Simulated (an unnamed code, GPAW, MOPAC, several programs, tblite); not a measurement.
**What each method gives for AsSb (puckered monolayer)**

AsSb (puckered monolayer), relaxed with r2SCAN in the unnamed code, was computed with several methods. In-plane lattice: a = 4.913 Å, b = 3.945 Å, γ = 90.0°; thickness between the outer nuclei 2.75 Å. As is surrounded by 1 As at 2.44 Å and 2 Sb at 2.68 Å; Sb is surrounded by 2 As at 2.68 Å and 1 Sb at 2.87 Å. The cell comes from a prototype generator: it can be a known phase or a hypothetical one. Spin polarisation is off.

```cif
data_structure
_symmetry_space_group_name_H-M 'P 1'
_symmetry_Int_Tables_number 1
_cell_length_a 4.9129
_cell_length_b 3.9448
_cell_length_c 28.6241
_cell_angle_alpha 90.000
_cell_angle_beta 90.000
_cell_angle_gamma 90.000
_cell_volume 554.75
loop_
_atom_site_label
_atom_site_type_symbol
_atom_site_fract_x
_atom_site_fract_y
_atom_site_fract_z
_atom_site_occupancy
As1 As 0.04847 0.00000 0.37375 1
Sb1 Sb 0.41596 0.50000 0.37996 1
Sb2 Sb 0.58404 0.50000 0.28382 1
As2 As 0.95153 0.00000 0.29003 1
```
Periodic in the plane only; c spans the vacuum.

Gaps and times are for a single point on this cell. Times are rough, from shared hosts (Arm Neoverse V2), and each method has its own mesh and cell size. PM6 (MOPAC), PM7 (MOPAC), GFN1-xTB (tblite) treat a cluster of cells at its zone centre, which samples few k points: where these miss a band edge, the gap comes out too large for that reason alone. Gaps from k meshes are read at a limited set of points (mesh, symmetry points, PBE's band edges), so each method's own least gap may be somewhat smaller. xTB and the PM methods were fitted mostly to molecules, and can miss a solid's gap by electronvolts. Minimal bases can be far off for gaps. GLLB-SC's gap includes the derivative discontinuity. d marks a direct gap, i an indirect one (no mark: not told apart).

```tsv
method	kind	gap (eV)	atoms computed	processor time
GFN1-xTB (tblite)	tight binding	1.34	24	-
PM6 (MOPAC)	semi-empirical	5.14	24	-
light PBE (260 eV and a coarse mesh)	light plane-wave	0.54 i	4	4 s
PBE/single zeta (GPAW)	small basis	0.48 d	4	-
PM7 (MOPAC)	semi-empirical	3.85	24	-
PBE	semilocal	0.57 i	4	24 s
r2SCAN	semilocal	0.76 i	4	59 s
GLLB-SC (GPAW)	model potential	1.06	4	-
```

Against r2SCAN (0.76 eV) and with closed or daggered gaps left aside, the nearest gap at the points sampled is that of PBE (-0.19 eV) and the farthest that of PM6 (MOPAC) (+4.38 eV). r2SCAN is only a yardstick of convenience: semilocal gaps usually lie below measured ones, which GLLB-SC and hybrids aim to mend.

Runs without a result: GFN2-xTB (tblite) (single point).

Spin-orbit coupling is left out, which matters wherever the heavy atoms make up the band edges.
